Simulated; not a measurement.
All numbers below come from an electronic-structure code, DFT PBE, scalar-relativistic, plane waves, PAW. All cells share a 420 eV cutoff and Γ-centred k meshes spaced at most about 0.3 Å⁻¹ (about 0.25 or finer for metals, 2π included). No spin polarisation.

Each guess is relaxed in cell and atoms at zero pressure, on a coarse mesh first where it starts far from rest and then on a converged one. The steps can't lower the symmetry of the start, but it can rise. Energies are static (0 K, no zero-point motion).

Two unrelaxed guesses for ScSi₅:

A.

```
Sc Si
1.0
     6.27219    0.00000    0.00000
     0.00000    6.27219    0.00000
     0.00000    0.00000    4.32098
Sc Si
2 10
Direct
  0.50000 0.00000 0.16670
  0.00000 0.50000 0.83330
  0.05221 0.74311 0.33195
  0.94779 0.25689 0.33195
  0.75689 0.55221 0.33195
  0.24311 0.44779 0.33195
  0.44779 0.24311 0.66805
  0.55221 0.75689 0.66805
  0.74311 0.05221 0.66805
  0.25689 0.94779 0.66805
  0.00000 0.00000 0.00000
  0.50000 0.50000 0.00000
```

B.

```
Sc Si
1.0
     4.97295    0.00000    0.00000
     0.00000    4.97295    0.00000
     0.00000    0.00000    4.61829
Sc Si
1 5
Direct
  0.50000 0.50000 0.50000
  0.00000 0.26963 0.61937
  0.26963 0.00000 0.38063
  0.73037 0.00000 0.38063
  0.00000 0.73037 0.61937
  0.00000 0.00000 0.00000
```

Task: Where do they end, and which end is lower?

Result: A ends lower, by 88 meV/atom. A: P42_12 at 14.2 Å³/atom → P4/nmm at 17.9 Å³/atom; B: P-4m2 at 19.0 Å³/atom → P-4m2 at 22.7 Å³/atom. Counting Si atoms around Sc (those within 1.25 times the shortest such distance or 1.15 times the sum of covalent radii), the end of A and the end of B both have Sc 8. The end of A holds Si–Si nets (shortest 2.40 Å); the end of B holds Si–Si bonds in all directions (shortest 2.28 Å). End of A. Conventional cell: a = 6.983 Å, c = 4.412 Å. Sc is surrounded by 8 Si at 2.81–2.82 Å; around Si on a site of symmetry m lie 3 Si at 2.40–2.48 Å, 2 Si at 2.69 Å and 2 Sc at 2.81–2.82 Å; around Si on a site of symmetry -4m2 lie 4 Si at 2.40 Å. End of B. Conventional cell: a = 5.144 Å, c = 5.158 Å. Sc has 8 Si at 2.91 Å; Si on a site of symmetry m has 2 Si at 2.28–2.34 Å, 2 Si at 2.50 Å, 1 Si at 2.87 Å and 2 Sc at 2.91 Å; around Si on a site of symmetry -4m2 lie 4 Si at 2.34 Å.

Ends held by symmetry can be saddle points. Even the lowest of the cells shown lies +0.10 eV/atom against the elements. Some candidate types were left out of the draw beforehand, so a known form may be missing.
